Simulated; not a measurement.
Equation of state of lanthanum, dhcp

Method: DFT, RPBE, plane waves (420 eV) with PAW, scalar-relativistic. (PAW data from PBE, frozen cores regenerated.)

The cell is scaled uniformly from the relaxed one, with fractional coordinates and shape fixed. Energies are extrapolated to zero smearing, pressures are those at the given smearing. Magnetic state: non-magnetic.

```
V (Å³/atom)  E − E₀ (meV/atom)  P (GPa)
     34.505               45.2     3.39
     36.074               18.9     2.09
     37.642                4.3     0.96
     39.211                0.0    -0.03
     40.779                4.8    -0.90
     42.348               17.7    -1.67
     43.916               37.5    -2.34
```

**Question.** Fit a third-order Birch-Murnaghan equation.

**Answer.** V₀ = 39.13 Å³/atom, B₀ = 23 GPa, B₀′ = 2.1.

Timing: 7 timed runs behind this (RPBE equation of state; inputs of 4 atoms) needed 18 to 27 s of wall time each (median 24 s), on 4 threads (processor not recorded). The program was a development build.
